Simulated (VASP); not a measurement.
# ZnS (P6_3mc) in VASP: further runs

ZnS is run at these levels: BLYP+D4; tasks: single point, relaxation of cell and atoms.

Everything below comes from runs of VASP 6.6.1. Logs are shortened: lines on timing, memory, paths and dates and some standing lists are left out, and cuts for length are marked.

**What was measured.**

A printed reference work, monograph reports, for a bulk crystal of ZnS at 4 K: band gap 3.911 eV (direct).

How close the calculation comes is told below.

**1. The cell of the first run**

The structure is hexagonal, space group P6_3mc (No. 186). The conventional cell has a = 3.816 Å, b = 3.816 Å, c = 12.515 Å, α = 90.00°, β = 90.00°, γ = 120.00°. Within 3.1 Å of Zn (site symmetry 3m) lie 4 S at 2.34 to 2.35 Å. Zn (site symmetry 3m) has 4 S at 2.34 Å within 3.1 Å. Within 3.1 Å of S (site symmetry 3m) lie 4 Zn at 2.34 to 2.35 Å. S (site symmetry 3m) has 4 Zn at 2.34 Å within 3.1 Å.

**2. Single point, BLYP+D4**

Contents of INCAR:

```
  AGGAC = 1.0
  AGGAX = 1.0
  ALDAC = 0.0
  ALDAX = 1.0
  ALGO = Normal
  EDIFF = 1E-7
  ENCUT = 520
  GGA = B5
  ISIF = 2
  ISMEAR = -1
  IVDW = 13
  LASPH = T
  LCHARG = T
  LELF = T
  LREAL = F
  LVHAR = T
  LWAVE = F
  NBANDS = 46
  NELM = 80
  PREC = Accurate
  SIGMA = 0.05
  VDW_A1 = 0.44488865
  VDW_A2 = 4.0933009
  VDW_S6 = 1.0
  VDW_S8 = 2.34076671
```

Contents of KPOINTS:

```
k-points
0
Gamma
  8 8 3
```

Contents of POSCAR:

```
ZnS
1.0
    3.8162953076      0.0000000000      0.0000000000
   -1.9081476538      3.3050086847      0.0000000000
    0.0000000000      0.0000000000     12.5154215606
Zn S
4 4
Direct
    0.6666666667      0.3333333333      0.7501077137
    0.3333333333      0.6666666667      0.2501077137
    0.0000000000      0.0000000000      0.5002789917
    0.0000000000      0.0000000000      0.0002789917
    0.6666666667      0.3333333333      0.9375164402
    0.3333333333      0.6666666667      0.4375164402
    0.0000000000      0.0000000000      0.6870968544
    0.0000000000      0.0000000000      0.1870968544
```

Potentials or basis: VASP PAW PBE potentials, release 64 (Zn, S).

Run with:

```console
$ cat potpaw_PBE.64/Zn/POTCAR potpaw_PBE.64/S/POTCAR > POTCAR
$ mpirun -np 1 vasp_std > vasp.out
```

OUTCAR:

```text
EDIFF = 1E-7
   ENCUT = 520
   GGA = B5
   ISIF = 2
   ISMEAR = -1
   IVDW = 13
   LASPH = T
   LREAL = F
   NELM = 80
   PREC = Accurate

 ion  position               nearest neighbor table
   1  0.667  0.333  0.750-   7 2.34   7 2.34   7 2.34   5 2.35
   2  0.333  0.667  0.250-   8 2.34   8 2.34   8 2.34   6 2.35
   3  0.000  0.000  0.500-   7 2.34   6 2.34   6 2.34   6 2.34
   4  0.000  0.000  0.000-   8 2.34   5 2.34   5 2.34   5 2.34
   5  0.667  0.333  0.938-   4 2.34   4 2.34   4 2.34   1 2.35
   6  0.333  0.667  0.438-   3 2.34   3 2.34   3 2.34   2 2.35
   7  0.000  0.000  0.687-   3 2.34   1 2.34   1 2.34   1 2.34
   8  0.000  0.000  0.187-   4 2.34   2 2.34   2 2.34   2 2.34

  LATTYP: Found a hexagonal cell.
 ALAT       =     3.8162953076
 C/A-ratio  =     3.2794688440

  Lattice vectors:

 A1 = (   3.8162953076,   0.0000000000,   0.0000000000)
 A2 = (  -1.9081476538,   3.3050086847,   0.0000000000)
 A3 = (   0.0000000000,   0.0000000000,  12.5154215606)

Analysis of symmetry for initial positions (statically):
=====================================================================
 Subroutine PRICEL returns:
 Original cell was already a primitive cell.

 Routine SETGRP: Setting up the symmetry group for a
 hexagonal supercell.

 Subroutine GETGRP returns: Found 12 space group operations
 (whereof  6 operations were pure point group operations)
 out of a pool of 24 trial point group operations.

The static configuration has the point symmetry C_3v.
 The point group associated with its full space group is C_6v.

Analysis of symmetry for dynamics (positions and initial velocities):
=====================================================================
 Subroutine PRICEL returns:
 Original cell was already a primitive cell.

 Routine SETGRP: Setting up the symmetry group for a
 hexagonal supercell.

 Subroutine GETGRP returns: Found 12 space group operations
 (whereof  6 operations were pure point group operations)
 out of a pool of 24 trial point group operations.

The dynamic configuration has the point symmetry C_3v.
 The point group associated with its full space group is C_6v.

 Subroutine INISYM returns: Found 12 space group operations
 (whereof  6 operations are pure point group operations),
 and found     1 'primitive' translations

----------------------------------------------------------------------------------------

                                     Primitive cell

  volume of cell :     157.8556

  direct lattice vectors                    reciprocal lattice vectors
     3.816295308  0.000000000  0.000000000     0.262034229  0.151285533  0.000000000
    -1.908147654  3.305008685  0.000000000     0.000000000  0.302571066  0.000000000
     0.000000000  0.000000000 12.515421561     0.000000000  0.000000000  0.079901424

  length of vectors
     3.816295308  3.816295308 12.515421561     0.302571066  0.302571066  0.079901424

  position of ions in fractional coordinates (direct lattice)
     0.666666667  0.333333333  0.750107714
     0.333333333  0.666666667  0.250107714
     0.000000000  0.000000000  0.500278992
     0.000000000  0.000000000  0.000278992
     0.666666667  0.333333333  0.937516440
     0.333333333  0.666666667  0.437516440
     0.000000000  0.000000000  0.687096854
     0.000000000  0.000000000  0.187096854

  ion indices of the primitive-cell ions
   primitive index   ion index
                 1           1
                 2           2
                 3           3
                 4           4
                 5           5
                 6           6
                 7           7
                 8           8

----------------------------------------------------------------------------------------

 KPOINTS: k-points

Automatic generation of k-mesh.
 Grid dimensions read from file:
 generate k-points for:    8    8    3

 Generating k-lattice:

  Cartesian coordinates                     Fractional coordinates (reciprocal lattice)
     0.032754279  0.018910692  0.000000000     0.125000000 -0.000000000  0.000000000
     0.000000000  0.037821383  0.000000000     0.000000000  0.125000000  0.000000000
     0.000000000  0.000000000  0.026633808     0.000000000  0.000000000  0.333333333

  Length of vectors
     0.037821383  0.037821383  0.026633808

  Shift w.r.t. Gamma in fractional coordinates (k-lattice)
     0.000000000  0.000000000  0.000000000

 Subroutine IBZKPT returns following result:
 ===========================================

 Found     20 irreducible k-points:

 Following reciprocal coordinates:
            Coordinates               Weight
  0.000000  0.000000  0.000000      1.000000
  0.125000  0.000000  0.000000      6.000000
  0.250000  0.000000  0.000000      6.000000
  0.375000  0.000000  0.000000      6.000000
  0.500000  0.000000  0.000000      3.000000
  0.125000  0.125000  0.000000      6.000000
[... 12 lines left out ...]
  0.250000  0.250000  0.333333     12.000000
  0.375000  0.250000  0.333333     12.000000
   k-points           NKPTS =     20   k-points in BZ     NKDIM =     20   number of bands    NBANDS=     46
   number of dos      NEDOS =    301   number of ions     NIONS =      8
   total plane-waves  NPLWV =  75264
   dimension x,y,z NGX =    28 NGY =   28 NGZ =   96
   dimension x,y,z NGXF=    56 NGYF=   56 NGZF=  192
   ions per type =               4   4
   NGX,Y,Z   is equivalent  to a cutoff of  12.20, 12.20, 12.75 a.u.
   NGXF,Y,Z  is equivalent  to a cutoff of  24.39, 24.39, 25.50 a.u.
 SYSTEM =  unknown system
   PREC   = accura    normal or accurate (medium, high low for compatibility)
   ISTART =      0    job   : 0-new  1-cont  2-samecut
   ICHARG =      2    charge: 1-file 2-atom 10-const
   ISPIN  =      1    spin polarized calculation?
   LNONCOLLINEAR =      F non collinear calculations
   LSORBIT =      F    spin-orbit coupling
   LASPH  =      T    aspherical Exc in radial PAW
   ENCUT  =  520.0 eV  38.22 Ry    6.18 a.u.   7.10  7.10 23.27*2*pi/ulx,y,z
   NELM   =     80;   NELMIN=  2; NELMDL= -5     # of ELM steps
   EDIFF  = 0.1E-06   stopping-criterion for ELM
   LREAL  =      F    real-space projection
   EDIFFG = 0.1E-05   stopping-criterion for IOM
   NSW    =      0    number of steps for IOM
   IBRION =     -1    ionic relax: 0-MD 1-quasi-New 2-CG
   NFREE  =      0    steps in history (QN), initial steepest desc. (CG)
   ISIF   =      2    stress and relaxation
   ISYM   =      2    0-nonsym 1-usesym 2-fastsym
   POTIM  = 0.5000    time-step for ionic-motion
   TEBEG  =    0.0;   TEEND  =   0.0 temperature during run
   PSTRESS=    0.0 pullay stress
   NELECT =      72.0000    total number of electrons
   NUPDOWN=      -1.0000    fix difference up-down
   EMIN   =  10.00;   EMAX   =-10.00  energy-range for DOS
   EFERMI =   0.00;   METHOD = LEGACY
   ISMEAR =    -1;   SIGMA  =   0.05  broadening in eV -4-tet -1-fermi 0-gaus
   EFERMI_NEDOS =   21; number of points for ismear=-14 and -15
   IALGO  =     38    algorithm
   IMIX   =      4    mixing-type and parameters
     AMIX     =   0.40;   BMIX     =  1.00
     AMIX_MAG =   1.60;   BMIX_MAG =  1.00
  volume/ion in A,a.u.               =      19.73       133.16
  Fermi-wavevector in a.u.,A,eV,Ry     =   1.260179  2.381393 21.606754  1.588052
  Thomas-Fermi vector in A             =   2.393702
   LORBIT       =      0    0 simple, 1 ext, 2 COOP (PROOUT), +10 PAW based schemes
   GGA     = B5    functional components
   LHFCALC =     F    Hartree Fock is set to
   AEXX    =    0.0000 exact exchange contribution
   IVDW    =    13    specifies the selected vdW correction
   LEPSILON=     F    determine dielectric tensor
   LRPA    =     F    only Hartree local field effects (RPA)
 non-spin polarized calculation
  energy-cutoff  :      520.00
  volume of cell :      157.86
 maximum number of plane-waves:      4277
   NGX = 15   NGY = 15   NGZ = 47

 number of electron      71.9999985 magnetization

 Free energy of the ion-electron system (eV)
  ---------------------------------------------------
  ext. energy  EPLUGINS =         0.00000000
  ---------------------------------------------------
  free energy    TOTEN  =       -23.10474860 eV

  energy without entropy =      -23.10474860  energy(sigma->0) =      -23.10474860

 E-fermi :   3.5463     XC(G=0):  -9.1116

 val. band max:        2.4890251510   @ k =   0.0000   0.0000   0.0000
 cond. band min:       4.6414283600   @ k =   0.0000   0.0000   0.0000
 fundamental gap:      2.1524032090
 Fermi energy:         3.5462761170

 k-point     1 :       0.0000    0.0000    0.0000
  band No.  band energies     occupation
      1     -10.6291      2.00000
      2     -10.2212      2.00000
      3     -10.2058      2.00000
      4      -9.7200      2.00000
      5      -3.9516      2.00000
      6      -3.9432      2.00000
[... 38 lines left out ...]
     45       9.2189      0.00000
     46       9.3919      0.00000

 k-point     2 :       0.1250    0.0000    0.0000
  band No.  band energies     occupation
      1     -10.5260      2.00000
      2     -10.1362      2.00000
      3     -10.1208      2.00000
      4      -9.6630      2.00000
      5      -3.9491      2.00000
      6      -3.9343      2.00000
[... 38 lines left out ...]
     45       9.2212      0.00000
     46       9.5355      0.00000

 k-point     3 :       0.2500    0.0000    0.0000
  band No.  band energies     occupation
      1     -10.2501      2.00000
      2      -9.9183      2.00000
      3      -9.9028      2.00000
      4      -9.5304      2.00000
      5      -3.9568      2.00000
      6      -3.9274      2.00000
[... 822 lines left out ...]
     45       9.7730      0.00000
     46      10.1220      0.00000

 k-point    20 :       0.3750    0.2500    0.3333
  band No.  band energies     occupation
      1      -9.5597      2.00000
      2      -9.5321      2.00000
      3      -9.4629      2.00000
      4      -9.4406      2.00000
      5      -3.8705      2.00000
      6      -3.8669      2.00000
[... 38 lines left out ...]
     45       9.9069      0.00000
     46      10.1619      0.00000

------------------------ aborting loop because EDIFF is reached ----------------------------------------

  DFT-D4 for vdW energy calculation

  Edisp (eV):   -4.62358

  FORCE on cell =-STRESS in cart. coord.  units (eV):
  Direction    XX          YY          ZZ          XY          YZ          ZX
  --------------------------------------------------------------------------------------
  -------------------------------------------------------------------------------------
  Total       0.14967     0.14967     0.13362     0.00000    -0.00000     0.00000
  in kB       1.51905     1.51905     1.35619     0.00000    -0.00000     0.00000
  external pressure =        1.46 kB  Pullay stress =        0.00 kB

 VOLUME and BASIS-vectors are now :
 -----------------------------------------------------------------------------
  energy-cutoff  :      520.00
  volume of cell :      157.86
      direct lattice vectors                 reciprocal lattice vectors
     3.816295308  0.000000000  0.000000000     0.262034229  0.151285533  0.000000000
    -1.908147654  3.305008685  0.000000000     0.000000000  0.302571066  0.000000000
     0.000000000  0.000000000 12.515421561     0.000000000  0.000000000  0.079901424

 POSITION                                       TOTAL-FORCE (eV/Angst)
 -----------------------------------------------------------------------------------
      1.90815      1.10167      9.38791         0.000000     -0.000000      0.001945
     -0.00000      2.20334      3.13020        -0.000000      0.000000      0.001945
      0.00000      0.00000      6.26120         0.000000      0.000000      0.001857
      0.00000      0.00000      0.00349         0.000000      0.000000      0.001857
      1.90815      1.10167     11.73341         0.000000      0.000000     -0.002867
     -0.00000      2.20334      5.47570         0.000000      0.000000     -0.002867
      0.00000      0.00000      8.59931         0.000000      0.000000     -0.000935
      0.00000      0.00000      2.34160         0.000000     -0.000000     -0.000935
 -----------------------------------------------------------------------------------
    total drift:                               -0.000001     -0.000002      0.000217

  FREE ENERGIE OF THE ION-ELECTRON SYSTEM (eV)
  ---------------------------------------------------
  free  energy   TOTEN  =       -27.7283313217 eV

  energy  without entropy=      -27.7283313217  energy(sigma->0) =      -27.72833132
```

Wall time 2.3 min (1 thread of AMD EPYC 9R45 (Zen 5), shared host); peak memory 0.28 GiB.

What came out:

- Free energy: -27.7283 eV
- Pressure: 0.1 GPa
- Band gap on the k mesh: 2.15 eV
- Dispersion energy per atom: -0.578 eV

Forces on the atoms (eV/Å):
```
Zn   0.000  0.000  0.002
Zn   0.000  0.000  0.002
Zn   0.000  0.000  0.002
Zn   0.000  0.000  0.002
S    0.000  0.000 -0.003
S    0.000  0.000 -0.003
S    0.000  0.000 -0.001
S    0.000  0.000 -0.001
```

Caveat: the PAW data sets were made with another functional, which shifts forces and pressure a little.

**3. Relaxation of cell and atoms, BLYP+D4**

This run uses another cell than the first one, of 19.81 Å³/atom.

Contents of INCAR:

```
SYSTEM = ZnS
  PREC = Accurate
  ENCUT = 600
  EDIFF = 1E-6
  ISMEAR = -1
  SIGMA = 0.05
  LREAL = .False.
  LASPH = .True.
  NELM = 80
  ALGO = Normal
  ISIF = 3
  LWAVE = .False.
  LCHARG = .False.
  GGA = B5
  ALDAX = 1.0
  AGGAX = 1.0
  AGGAC = 1.0
  ALDAC = 0.0
  IVDW = 13
  VDW_S6 = 1.0
  VDW_S8 = 2.34076671
  VDW_A1 = 0.44488865
  VDW_A2 = 4.0933009
  IBRION = 2
  NSW = 60
  EDIFFG = -0.01
```

Contents of KPOINTS:

```
Automatic mesh
0
Gamma
  8 8 3
  0 0 0
```

Contents of POSCAR:

```
ZnS
1.0
    3.8227000000      0.0000000000      0.0000000000
   -1.9113500000      3.3105553110      0.0000000000
    0.0000000000      0.0000000000     12.5200000000
Zn S
4 4
Direct
    0.6666666667      0.3333333333      0.7500000000
    0.3333333333      0.6666666667      0.2500000000
    0.0000000000      0.0000000000      0.5000000000
    0.0000000000      0.0000000000      0.0000000000
    0.6666666667      0.3333333333      0.9375000000
    0.3333333333      0.6666666667      0.4375000000
    0.0000000000      0.0000000000      0.6875000000
    0.0000000000      0.0000000000      0.1875000000
```

Potentials or basis: VASP PAW PBE potentials, release 64 (Zn, S).

Run with:

```console
$ cat potpaw_PBE.64/Zn/POTCAR potpaw_PBE.64/S/POTCAR > POTCAR
$ mpirun -np 1 vasp_std > vasp.out
```

Wall time 7.7 min (1 thread of AMD EPYC 9R45 (Zen 5), shared host); peak memory 0.35 GiB.

The run converged. Its results:

* Free energy: -27.7363 eV
* Relaxed volume: 19.76 Å³/atom
* Relaxed cell: a = 3.819 Å, b = 3.819 Å, c = 12.513 Å, α = 90.00°, β = 90.00°, γ = 120.00°
* Space group after relaxing (to 0.1 Å): P6_3mc (No. 186)
* Energy gained by relaxing: 0.1 meV/atom
* Ionic steps: 5
* Pressure after relaxing: 0.0 GPa
* Largest force after relaxing: 0.006 eV/Å
* Band gap on the k mesh: 2.15 eV
* Dispersion energy per atom: -0.577 eV

Forces on the atoms (eV/Å):
```
Zn   0.000  0.000  0.006
Zn   0.000  0.000  0.006
Zn   0.000  0.000  0.003
Zn   0.000  0.000  0.003
S    0.000  0.000 -0.006
S    0.000  0.000 -0.006
S    0.000  0.000 -0.002
S    0.000  0.000 -0.002
```

The path:
| step | energy change (eV) | largest force (eV/Å) | pressure (GPa) | volume (Å³) |
| --- | --- | --- | --- | --- |
| 1 | 0.0000 | 0.0566 | -0.14 | 158.44 |
| 2 | -0.0004 | 0.0197 | -0.01 | 158.05 |
| 3 | -0.0004 | 0.0091 | 0.10 | 157.95 |
| 4 | -0.0005 | 0.0150 | 0.05 | 158.00 |
| 5 | -0.0005 | 0.0061 | 0.01 | 158.09 |

Final structure:
```cif
data_structure
_symmetry_space_group_name_H-M 'P 1'
_symmetry_Int_Tables_number 1
_cell_length_a 3.8194
_cell_length_b 3.8194
_cell_length_c 12.5134
_cell_angle_alpha 90.000
_cell_angle_beta 90.000
_cell_angle_gamma 120.000
_cell_volume 158.09
loop_
_atom_site_label
_atom_site_type_symbol
_atom_site_fract_x
_atom_site_fract_y
_atom_site_fract_z
_atom_site_occupancy
Zn1 Zn 0.66667 0.33333 0.75003 1
Zn2 Zn 0.33333 0.66667 0.25003 1
Zn3 Zn 0.00000 0.00000 0.50022 1
Zn4 Zn 0.00000 0.00000 0.00022 1
S1 S 0.66667 0.33333 0.93759 1
S2 S 0.33333 0.66667 0.43759 1
S3 S 0.00000 0.00000 0.68716 1
S4 S 0.00000 0.00000 0.18716 1
```

Levels at points of the mesh, in eV from the valence-band top:
| k point | band 34 | band 35 | band 36 | band 37 | band 38 | band 39 |
| --- | --- | --- | --- | --- | --- | --- |
| (0.00, 0.00, 0.00) | -0.05 | 0.00 | 0.00 | 2.15 | 3.22 | 3.40 |
| (0.50, 0.00, 0.00) | -1.56 | -1.09 | -0.86 | 3.36 | 3.46 | 3.83 |

Caveat: the PAW data sets were made with another functional, which shifts forces and pressure a little.

**4. Against experiment**

Step 2. Against the measured gap of ZnS, 3.911 eV (direct; 4 K; a printed reference work, monograph), the calculated 2.15 eV is off by -1.76 eV. The value is that of BLYP+D4 on a finite k mesh, which can miss the band edges, without temperature or zero-point motion. Semilocal functionals fall short of measured gaps as a rule.
